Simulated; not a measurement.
# CuSe: the cost of one run

Computed with an electronic-structure code (DFT PBE, scalar-relativistic, plane waves, PAW, unless a step's input says otherwise).

4 further runs of the same task are left out: 1 that didn't finish, 3 set aside as unsound or not needed. Runs told in other sessions of the task aren't counted.

## 1. The starting structure

Symmetry: P6_3/mmc, No. 194, hexagonal system. Conventional cell: a = 4.019 Å, b = 4.019 Å, c = 5.601 Å, α = 90.00°, β = 90.00°, γ = 120.00°. Around Cu (site symmetry -3m) lie 6 Se at 2.71 Å and 2 Cu at 2.80 Å. Se (site symmetry -6m2) is surrounded by 6 Cu at 2.71 Å.

Coordinates:

```cif
data_structure
_symmetry_space_group_name_H-M 'P 1'
_symmetry_Int_Tables_number 1
_cell_length_a 4.0187
_cell_length_b 4.0187
_cell_length_c 5.6011
_cell_angle_alpha 90.000
_cell_angle_beta 90.000
_cell_angle_gamma 120.000
_cell_volume 78.34
loop_
_atom_site_label
_atom_site_type_symbol
_atom_site_fract_x
_atom_site_fract_y
_atom_site_fract_z
_atom_site_occupancy
Cu1 Cu 0.00000 0.00000 0.00000 1
Cu2 Cu 0.00000 0.00000 0.50000 1
Se1 Se 0.33333 0.66667 0.25000 1
Se2 Se 0.66667 0.33333 0.75000 1
```

The moments start at Cu 1.00 μB.

## 2. Full relaxation

Contents of input.yaml:

```yaml
crystal:
  lattice:
    - [4.0187067309, 0.0, 0.0]
    - [-2.0093533655, 3.4803021193, 0.0]
    - [0.0, 0.0, 5.6010933271]
  atoms:
    - { symbol: Cu, position: [0.0, 0.0, 0.0], spin: 1.0 }
    - { symbol: Cu, position: [0.0, 0.0, 0.5], spin: 1.0 }
    - { symbol: Se, position: [0.3333333333, 0.6666666667, 0.25] }
    - { symbol: Se, position: [0.6666666667, 0.3333333333, 0.75] }
basis:
  ecutwfc: 420
  ecutrho_ratio: 4
kpoints:
  mp_grid: { grid: [10, 10, 6] }
hamiltonian:
  xc: pbe
scf:
  occupations: { method: gaussian, width: 0.05 }
output:
  forces: true
  stress: true
  eigenvalues: true
  populations: true
magnetization:
  spin_polarized: true
relax:
  f_tol: 0.01
  max_steps: 60
  cell: { stress_tol: 0.04 }
```

On the command line:

```sh
$ dft run input.yaml --threads 2 --pin off --max-ram 2662MiB --backend cpu --events-out ev --progress --plain --runs-dir out
```

**Question.** How long does this run take on 2 threads of Arm Neoverse V1, shared host, and how much memory does it need?

About 82 s, with a peak of 0.57 GiB.
